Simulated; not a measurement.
All numbers below come from DFT PBE, scalar-relativistic, plane waves, PAW. All cells share a 420 eV cutoff and Γ-centred k meshes spaced at most about 0.3 Å⁻¹ (2π included). Spin is collinear.

Temperature and zero-point effects are left out.

Compare these two cells of VMo₃Se₈, each relaxed at this level.

A. (parallel moments up to 0.9 μB)

```
CELL_PARAMETERS angstrom
3.32507 0.00000 0.00000
-1.66254 2.87960 0.00000
0.00000 0.00000 29.82242
ATOMIC_POSITIONS crystal
V 0.00000 0.00000 0.00000
Mo 0.33333 0.66667 0.24699
Mo 0.33333 0.66667 0.75301
Mo 0.00000 0.00000 0.50000
Se 0.00000 0.00000 0.30291
Se 0.00000 0.00000 0.80892
Se 0.33333 0.66667 0.05372
Se 0.33333 0.66667 0.55591
Se 0.00000 0.00000 0.19108
Se 0.00000 0.00000 0.69709
Se 0.33333 0.66667 0.94628
Se 0.33333 0.66667 0.44409
```

B. (parallel moments up to 0.9 μB)

```
CELL_PARAMETERS angstrom
3.32486 0.00000 0.00000
-1.66243 2.87942 0.00000
0.00000 0.00000 32.14625
ATOMIC_POSITIONS crystal
V 0.00000 0.00000 0.50000
Mo 0.00000 0.00000 0.74747
Mo 0.00000 0.00000 0.00000
Mo 0.00000 0.00000 0.25253
Se 0.33333 0.66667 0.79934
Se 0.33333 0.66667 0.05187
Se 0.33333 0.66667 0.30440
Se 0.33333 0.66667 0.54983
Se 0.33333 0.66667 0.94813
Se 0.33333 0.66667 0.20067
Se 0.33333 0.66667 0.45016
Se 0.33333 0.66667 0.69560
```

Question: Which is lower in energy, and by how much?

Answer: They are level within the accuracy (under 1 meV/atom apart). A has V and Mo ordered on 2H molybdenite sites, space group P-6m2 (No. 187), 23.8 Å³/atom and a gap of 0.11 eV on its mesh; B has space group P-6m2 (No. 187), 25.6 Å³/atom and a gap of 0.17 eV. Counting Se atoms around Mo and V (those within 1.25 times the shortest such distance or 1.15 times the sum of covalent radii, 1.27 where that leaves under three), A and B both have V 6, Mo 6. Both come from invented guesses.

No dispersion correction is applied, so the spacing and binding between layers, chains or molecules are poorly described (P-6m2 at 23.8 Å³/atom, P-6m2 at 25.6 Å³/atom), and this can change margins and order among such cells. Kohn–Sham gaps at this level usually fall short of measured ones. No Hubbard U is applied to the 3d shell of V. The magnetic state reached may not be the lowest. Cells relaxed within their symmetry can be saddle points. Some types were kept out of the candidates beforehand, so the set may lack a known form.
